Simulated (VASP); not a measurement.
# InP in VASP: a PBEsol single point

What does VASP give for zincblende InP, strained and with displaced atoms, the cell held fixed? Runs: PBEsol.

Program: VASP 6.6.1. PAW datasets, plane waves. (Simulation; spin polarisation is off.)

It is triclinic, P1 (No. 1); conventional cell a = 4.145 Å, b = 4.150 Å, c = 4.154 Å, α = 118.1°, β = 119.8°, γ = 90.1°, 26.01 Å³ an atom. Near In stand 4 P at 2.43–2.70 Å; near P stand 4 In at 2.43–2.70 Å.

Structure file:

```xyz
2
Lattice="-0.0775 2.9310 2.9373 2.9893 -0.0391 2.8989 2.9853 2.8886 -0.0351" Properties=species:S:1:pos:R:3 pbc="T T T"
In    2.9785    0.0381    2.9290
P     1.4616    1.4324    1.4134
```

| level | gap (eV) | pressure (GPa) | largest force (eV/Å) |
| --- | --- | --- | --- |
| PBEsol | 0.37* | -0.74 | 1.133 |

A star marks a gap among the mesh's points alone.

**Reading.** Spin-orbit coupling is left out, though the cell holds In (Z = 49); in an element this heavy it can shift bands and gaps by tenths of an eV. Forces up to 1.13 eV/Å (PBEsol) show atoms off their equilibrium places at that level.

Which input would start the first run of this session?

The input that was used; it is not the only one that fits:

File INCAR:

```
ENCUT = 520.000000
SIGMA = 0.020000
EDIFF = 1.00e-07
GGA = PS
PREC = Accurate
IBRION = -1
ISIF = 2
ISMEAR = -1
NBANDS = 16
NELM = 120
NSW = 0
LASPH = .TRUE.
LCHARG = .FALSE.
LWAVE = .FALSE.
LREAL = .FALSE.
```

File KPOINTS:

```
KPOINTS created by Atomic Simulation Environment
0
Gamma
6 6 6
0 0 0
```

File POSCAR:

```
In P
 1.0000000000000000
    -0.0775000000000000    2.9310000000000000    2.9373000000000000
     2.9893000000000001   -0.0391000000000000    2.8988999999999998
     2.9853000000000001    2.8885999999999998   -0.0351000000000000
 In  P
   1   1
Cartesian
  2.9784726699999999  0.0380850600000000  2.9290009499999998
  1.4616027300000001  1.4323943699999999  1.4134402500000001
```

The run uses the recommended PBE PAW datasets (18 valence electrons a neutral cell).
